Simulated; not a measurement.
YOF (PbFCl type) was put through the program (plane waves). Cell and atoms come from a relaxation with r2SCAN.

The cell given to it:
```cif
data_structure
_symmetry_space_group_name_H-M 'P 1'
_symmetry_Int_Tables_number 1
_cell_length_a 3.8660
_cell_length_b 3.8660
_cell_length_c 5.4952
_cell_angle_alpha 90.000
_cell_angle_beta 90.000
_cell_angle_gamma 90.000
_cell_volume 82.13
loop_
_atom_site_label
_atom_site_type_symbol
_atom_site_fract_x
_atom_site_fract_y
_atom_site_fract_z
_atom_site_occupancy
O1 O 0.50000 0.50000 0.00000 1
O2 O 0.00000 0.00000 0.00000 1
Y1 Y 0.50000 0.00000 0.80292 1
Y2 Y 0.00000 0.50000 0.19708 1
F1 F 0.50000 0.00000 0.40117 1
F2 F 0.00000 0.50000 0.59883 1
```

The log, with set-up remarks and timings taken out:
```
scf.n_extra_bands = 5 over 24 filled bands (N_el = 48.0): the run solves 29 bands
Functional definition: HSE06
Crystal: 6 atoms, lattice volume = 82.130 Å³
Basis set: ecut = 420 eV, 1627 PW (Γ)
Bands: 29, of which v1, the nominal top of the filled ones, is band 24 counted from 1 (23 counted from 0)
Symmetry: 16 space group operations
Space group: P4/nmm (ITA 129)
k-points: 18 of 64
Exchange kernel: α = 0.2500, screened, ω = 0.2079 Å⁻¹, Wigner–Seitz truncation, v(0) = 1036.3311 eV·Å³, q-mesh 4×4×4
preconditioner: auto → none  [insulator: Δε(μ)=6.593 eV  ℏωp=27.2 eV]
hybrid outer 1: dexx = +2.387e-2 eV, tail = 3.92e-5 eV
hybrid outer 2: dexx = +7.370e-7 eV, tail = 1.72e-8 eV, Δε = 3.01e-3 eV, ΔF = 4.64e-3 eV/Å
Free energy (F): -10465.733283 eV
Fermi energy:    6.538138 eV
--- Forces (eV/Å), atoms counted from 1 ---
  atom   1  O       0.00000      0.00000      0.00000
  atom   2  O       0.00000      0.00000      0.00000
  atom   3  Y       0.00000      0.00000      0.19350
  atom   4  Y       0.00000      0.00000    -0.19350
  atom   5  F       0.00000      0.00000      0.16131
  atom   6  F       0.00000      0.00000    -0.16131
--- Stress (GPa, compression-positive) ---
       -0.042510       0.000000       0.000000
        0.000000      -0.042510       0.000000
        0.000000       0.000000      -0.701192
  P = ⅓ Tr σ = -0.2621 GPa (-2.621 kbar)
--- Band table (eV; the first three rows and the last of 18) ---
  k-point 0: bands = […, 3.9697, 3.9697, 4.3928, 4.4598, 6.2825, 6.2825, 12.9865, 14.0642, 14.3539, 16.0216, …]
  k-point 1: bands = […, 4.1426, 4.1426, 4.3661, 4.5630, 6.3447, 6.3447, 13.4756, 14.1436, 14.8010, 16.0069, …]
  k-point 2: bands = […, 4.2607, 4.2607, 4.3392, 4.6481, 6.4049, 6.4049, 14.2354, 14.4900, 15.2628, 15.6325, …]
  k-point 17: bands = […, 4.5998, 4.5998, 5.8972, 5.8972, 5.9725, 5.9725, 14.7659, 14.7659, 14.9688, 14.9688, …]
```

bands.tsv, columns around the gap (it counts bands from 0):
```tsv
# k_distance	band_19	band_20	band_21	band_22	band_23	band_24	band_25	band_26	band_27
# fermi_ev = 6.538138
# [0, 0, 0] at k_distance = 0.000000
# [0, 0.5, 0] at k_distance = 0.812626
# [0.5, 0.5, 0] at k_distance = 1.625252
# [0, 0, 0.5] at k_distance = 2.908825
# [0, 0.5, 0.5] at k_distance = 3.721451
# [0.5, 0.5, 0.5] at k_distance = 4.534077
# [0.244792, 0.244792, -0.5] at k_distance = 5.819155
# levels_relative_to = fermi_ev
0.000	-2.568	-2.145	-2.078	-0.256	-0.256	6.448	7.526	7.816	9.483
0.813	-1.828	-1.820	-1.820	-0.976	-0.976	7.471	7.471	9.077	9.077
1.625	-2.690	-0.567	-0.567	-0.495	-0.495	7.887	7.887	8.232	8.232
2.909	-2.277	-2.199	-1.890	-0.133	-0.133	7.697	7.952	8.725	9.094
3.721	-1.545	-1.496	-1.496	-0.967	-0.967	7.810	7.810	8.950	8.950
4.534	-1.938	-0.641	-0.641	-0.566	-0.566	8.228	8.228	8.431	8.431
5.819	-1.715	-1.677	-1.244	-1.215	0.000	7.699	8.350	8.693	9.245
```
In order the rows are Γ, X, M, Z, R, A, A–Z (0.51).

Q: Which of these blocks stood in the input: relax, gw, phonons, dielectric, magnetization (spin_orbit)?

A: None of them. A single point prints forces and stress when the output block asks for them.

Q: Which k mesh was typed?

A: 4×4×4, Γ-centred.

Q: How were the bands filled?

A: Fixed occupations.

Wall time 20 s on 1 × NVIDIA H100 80GB HBM3 with 2 threads of AMD EPYC 7R13 Processor (Zen 3), on a shared host, load about 4.0 per core; peak host memory 2.4 GiB.

All values are calculated for a non-magnetic cell, which may be hypothetical.

The program warns that its thresholds are loose for a hybrid's stress.

The meshes of the hybrids are coarse, so their gaps aren't converged to the digits shown.
